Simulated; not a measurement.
Calculated ¹⁷O NMR of the central transition for P3Pb5ClO12

Cell: a structure deposited in the COD, its atoms then relaxed with PBE in this cell.

```cif
data_structure
_symmetry_space_group_name_H-M 'P 1'
_symmetry_Int_Tables_number 1
_cell_length_a 9.9764
_cell_length_b 9.9764
_cell_length_c 7.3511
_cell_angle_alpha 90.000
_cell_angle_beta 90.000
_cell_angle_gamma 120.000
_cell_volume 633.62
loop_
_atom_site_label
_atom_site_type_symbol
_atom_site_fract_x
_atom_site_fract_y
_atom_site_fract_z
_atom_site_occupancy
P1 P 0.40704 0.37550 0.25000 1
P2 P 0.03154 0.40704 0.75000 1
P3 P 0.62450 0.03154 0.25000 1
P4 P 0.59296 0.62450 0.75000 1
P5 P 0.96846 0.59296 0.25000 1
P6 P 0.37550 0.96846 0.75000 1
Pb7 Pb 0.33333 0.66667 0.00311 1
Pb8 Pb 0.66667 0.33333 0.50311 1
Pb9 Pb 0.66667 0.33333 0.99689 1
Pb10 Pb 0.33333 0.66667 0.49689 1
Pb11 Pb 0.25106 0.00382 0.25000 1
Pb12 Pb 0.24724 0.25106 0.75000 1
Pb13 Pb 0.99618 0.24724 0.25000 1
Pb14 Pb 0.74894 0.99618 0.75000 1
Pb15 Pb 0.75276 0.74894 0.25000 1
Pb16 Pb 0.00382 0.75276 0.75000 1
Cl17 Cl 0.00000 0.00000 0.00000 1
Cl18 Cl 0.00000 0.00000 0.50000 1
O19 O 0.33539 0.48210 0.25000 1
O20 O 0.85330 0.33539 0.75000 1
O21 O 0.51790 0.85330 0.25000 1
O22 O 0.66461 0.51790 0.75000 1
O23 O 0.14670 0.66461 0.25000 1
O24 O 0.48210 0.14670 0.75000 1
O25 O 0.58892 0.47446 0.25000 1
O26 O 0.11445 0.58892 0.75000 1
O27 O 0.52554 0.11445 0.25000 1
O28 O 0.41108 0.52554 0.75000 1
O29 O 0.88555 0.41108 0.25000 1
O30 O 0.47446 0.88555 0.75000 1
O31 O 0.35883 0.26919 0.07906 1
O32 O 0.08964 0.35883 0.57906 1
O33 O 0.73081 0.08964 0.07906 1
O34 O 0.64117 0.73081 0.57906 1
O35 O 0.91036 0.64117 0.07906 1
O36 O 0.26919 0.91036 0.57906 1
O37 O 0.64117 0.73081 0.92094 1
O38 O 0.91036 0.64117 0.42094 1
O39 O 0.26919 0.91036 0.92094 1
O40 O 0.35883 0.26919 0.42094 1
O41 O 0.08964 0.35883 0.92094 1
O42 O 0.73081 0.08964 0.42094 1
```

Atom numbers follow the list; atoms alike are taken as one site, whose name carries the number of the first.

Method: Kohn–Sham DFT, r2SCAN, plane waves and PAW, scalar-relativistic, 500 eV cutoff, Γ-centred 3×3×3 k-points, Fermi–Dirac smearing 0.02 eV.

¹⁷O has I = 5/2 and Q = -25.58 mb (Pyykkö 2018); at 23.5 T its Larmor frequency is ν₀ = 135.7 MHz. Only the quadrupole interaction is simulated: positions count from each site's isotropic chemical shift, and J coupling is left out, as are shift anisotropy and dipolar coupling, which fast spinning averages.

Task: What does the ¹⁷O spectrum (fast magic-angle spinning) show for each site?

Result: 

| site | first shell | C_Q (MHz) | η | P_Q (MHz) | δ_QIS (ppm) | breadth (kHz) |
| --- | --- | --- | --- | --- | --- | --- |
| O19 | 1 P at 1.55 Å; also 3 Pb at 2.59–3.00 Å | -5.37 | 0.06 | 5.37 | -9.41 | 2.79 |
| O25 | 1 P at 1.57 Å; also 3 Pb at 2.39–2.67 Å | -4.94 | 0.38 | 5.06 | -8.34 | 2.62 |
| O31 | 1 P at 1.56 Å; also 3 Pb at 2.63–2.87 Å | -4.97 | 0.21 | 5.01 | -8.17 | 2.51 |

δ_QIS = −(ν_Q²/30ν₀²)[I(I+1) − 3/4](1 + η²/3) × 10⁶ ppm with ν_Q = 3|C_Q|/[2I(2I−1)]; it falls as 1/B₀² in ppm, and the breadth as 1/B₀ in kHz.

At O19, O25 and O31 V_zz points along its bond to P (within 3°) in each case.

The largest force is 0.6 eV/Å, so the atoms aren't at the calculated equilibrium and relaxing them would move these values.

Hardware: 1 thread of Arm Neoverse V1 (aarch64; 8 cores open to the job, memory cap 3.0 GiB, no GPU), a shared host with a load of 0.8 a core. Wall time 3.7 min, CPU time 3.7 min, peak memory 2.4 GiB.
